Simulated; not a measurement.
An input:

```yaml
crystal:
  lattice:
    - [2.6851906283, 0.0, 0.0]
    - [0.0, 2.6851906283, 0.0]
    - [0.0, 0.0, 2.6851906283]
  atoms:
    - { symbol: Re, position: [0.0, 0.0, 0.0] }
hamiltonian:
  xc: blyp
  pseudopotentials:
    kind: paw
    paw:
      Re: "pseudopotentials/Re.paw"
basis:
  ecutwfc: 420
  fft_grid_basis: typed
kpoints:
  mp_grid: { grid: [13, 13, 13], shift: [0, 0, 0] }
magnetization:
  spin_polarized: false
scf:
  occupations: { method: fermi_dirac, width: 0.1 }
  lower_state_search: "off"
output:
  stress: true
```

Terminal output

```
Engine: dft, x86_64-unknown-linux-gnu
Pseudopotentials: kind: paw
Pseudopotential: Re, paw, valence charge 15, recommended cutoff 420 eV (normal) 
Functional definition: BLYP
  parameter beta = 0.0042
  parameter a = 0.04918
  parameter b = 0.132
  parameter c = 0.2533
  parameter d = 0.349
  exchange = b88_x(beta = beta)
  correlation = lyp_c(a = a, b = b, c = c, d = d)
Crystal: 1 atoms, lattice volume = 19.361 Å³
Basis set: ecut = 420 eV, 389 PW (Γ), exchange–correlation on 36×36×36 points (8 copies of the dense FFT grid, shifted against one another)
Bands: 12, of which v1, the nominal top of the filled ones, is band 8 counted from 1 (7 counted from 0)
Symmetry: 48 space group operations
Space group: Pm-3m (ITA 221), of the structure as read, at distance tolerance 2.7e-5 Å
k-points: 84 of 2197
Non-local potential: Re, projectors of the file, l = 0: 3, l = 1: 2, l = 2: 2, l = 3: 1
PAW form: soft (Blöchl's): semilocal exchange-correlation on the pseudo side does not see the compensation charge
PAW frozen core: Re, regenerated for the run's functional, and the local potential with it (the file was generated under x = pbe(κ = 0.804, μ = 0.2195149727645171), c = pbe(β = 0.06672455060314922))
PAW one-centre angular grid: Re, 590 points (default); XC on 64 Gauss nodes
Initial density: superposition of atomic densities (neutral atoms: chi_scale 0, normalization atom), corrected by the library's trained network
Initial wavefunctions: pseudopotential atomic-orbital guess
Functional: x = b88, c = lyp
SCF iter   1: F=—  HF=-10891.409315 eV  |F-HF|=—  |Δ(HF+E_count)|=         —  Δρ=1.11e-2  dr2=3.29e-2  ethr=1.77e-3  ⟨swp⟩=5.0  Hψ=5678  notcnv=0
SCF iter   2: F=—  HF=-10891.401716 eV  |F-HF|=—  |Δ(HF+E_count)|=   7.60e-3  Δρ=6.13e-3  dr2=1.02e-2  ethr=2.20e-4  ⟨swp⟩=1.0  Hψ=1680  notcnv=0
SCF iter   3: F=—  HF=-10891.398934 eV  |F-HF|=—  |Δ(HF+E_count)|=   2.78e-3  Δρ=5.72e-4  dr2=7.44e-5  ethr=6.81e-5  ⟨swp⟩=2.2  Hψ=1274  notcnv=0
SCF iter   4: F=—  HF=-10891.398963 eV  |F-HF|=—  |Δ(HF+E_count)|=   2.88e-5  Δρ=6.81e-5  dr2=4.61e-7  ethr=4.96e-7  ⟨swp⟩=2.1  Hψ=1311  notcnv=0
iter 5 did not close the SCF: its close was put off for the readings that it lacked (scf_convergence_deferred on its scf_iter line)
SCF iter   5: F=-10891.398963 eV  HF=-10891.398963 eV  |F-HF|=1.15e-9  |Δ(HF+E_count)|=   3.38e-7  Δρ=5.93e-6  dr2=3.58e-9  ethr=3.07e-9  ⟨swp⟩=2.2  Hψ=1302  notcnv=0
SCF iter   6: F=-10891.398963 eV  HF=-10891.398963 eV  |F-HF|=1.96e-10  |Δ(HF+E_count)|=  3.53e-10  Δρ=1.38e-6  dr2=2.64e-10  ethr=2.39e-11  ⟨swp⟩=1.5  Hψ=3057  notcnv=0
SCF 1 converged in 6 iterations: F = -10891.398963 eV  dr2 = 2.64e-10
SCF converged after 6 iterations
Free energy (F): -10891.398963 eV
Harris-Foulkes:  -10891.398963 eV  (|F-HF|=1.96e-10)
Internal energy: -10891.351815 eV  (E = F + TS)
E sigma→0 (E₀):  -10891.375389 eV
Entropy (-TS):   -0.047148 eV (-47.148 meV/atom)
Fermi energy:    18.093068 eV
--- Per-component energies (eV) ---
  E_band       = -160.370090
  E_kinetic    = 534.890756
  E_local      = -1053.740188  (includes V_loc(G=0)·N_el)
  E_nonlocal   = 51.551782
  E_hartree    = 372.450350
  E_xc         = -396.293889
  E_vxc        = -294.239682  (∫ρ·V_xc dr)
  E_paw        = -8688.652013  (= ΣΔE_a)
  E_vpaw       = -143.732802  (= ΣTr[D̂ρ^β])
  E_aug_tail   = -0.000084  (compensation charges beyond the density's cutoff)
  E_ewald      = -1711.725308
  E_core_change = 0.166779  (= ΣΔE_core)
  E_smearing   = -0.047148  (= −TS)
  E_closure    = 0.000000  (closes the sum)
  Σ components = -10891.398963   (vs F -10891.398963, Δ=0.00e0)
--- Stress (GPa, compression-positive) ---
      -14.856588       0.000000       0.000000
        0.000000     -14.856588       0.000000
        0.000000       0.000000     -14.856588
  P = ⅓ Tr σ = -14.8566 GPa (-148.566 kbar)
```

Launched by

```sh
dft run input.yaml --threads 2 --pin off --max-ram 5120MiB --backend cpu --events-out ev --progress --plain --runs-dir out
```

On 2 threads of Intel(R) Xeon(R) Platinum 8259CL CPU @ 2.50GHz (Skylake/Cascade Lake) (shared host) this took about 1.3 s of wall time and 2 s of CPU time.
